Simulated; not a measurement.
Method: DFT PBE, scalar-relativistic, plane waves, PAW. Settings: cutoff 420 eV, Γ-centred meshes spaced at most about 0.3 Å⁻¹, and about 0.25 Å⁻¹ or finer for metals (2π included), Gaussian smearing. Spin is collinear.

Each guess is relaxed in cell and atoms at zero pressure, on a coarse mesh first where it starts far from rest and then on a converged one. The steps can't lower the symmetry of the start, but it can rise. Energies are static (0 K, no zero-point motion).

Two unrelaxed guesses for Sc4Te:

A.

```
Sc Te
1.0
     5.23205    0.00000    0.00000
     0.00000    5.23205    0.00000
     0.00000    0.00000    3.83846
Sc Te
4 1
Cartesian
  4.1393 2.6160 1.9192
  1.0928 2.6160 1.9192
  2.6160 4.1393 1.9192
  2.6160 1.0928 1.9192
  0.0000 0.0000 0.0000
```

B.

```
Sc Te
1.0
    -3.01168    3.01168    3.01168
     3.01168   -3.01168    3.01168
     3.01168    3.01168   -3.01168
Sc Te
4 1
Direct
  0.00000 0.00000 0.50000
  0.50000 0.00000 0.00000
  0.00000 0.50000 0.00000
  0.50000 0.50000 0.50000
  0.00000 0.00000 0.00000
```

Question: Which guess leads to the lower structure, and by how much?

Answer: B ends lower, by 0.60 eV/atom. A: P4/mmm at 21.0 Å³/atom → P4/mmm at 28.3 Å³/atom; B: Im-3m at 21.9 Å³/atom → Im-3m at 29.0 Å³/atom. Counting Sc atoms around Te (those within 1.25 times the shortest such distance or 1.15 times the sum of covalent radii; the shortest distance is added where it is long for a bond), the end of A has Te 16 from 4.0 Å and the end of B has Te 8. The end of A holds Te–Te chains (shortest 3.00 Å); in the end of B the shortest Te–Te distance is 5.73 Å. End of A. Conventional cell: a = 6.870 Å, c = 2.999 Å. Around Sc lie 5 Sc at 2.76–3.00 Å; around Te lie 2 Te at 3.00 Å. End of B. Conventional cell: a = 6.620 Å. Sc is surrounded by 2 Te at 2.87 Å and 6 Sc at 3.31 Å; Te is surrounded by 8 Sc at 2.87 Å.

Ends held by symmetry can be saddle points. Neither end is the lowest form computed: that has space group Pm-3m (No. 221) and lies 46 meV/atom below the better end. Even the lowest of the cells shown lies +0.16 eV/atom against the elements. These runs have no spin–orbit coupling, which can matter for Te. Another magnetic order may lie lower. Some types were kept out of the candidates beforehand, so the set may lack a known form.
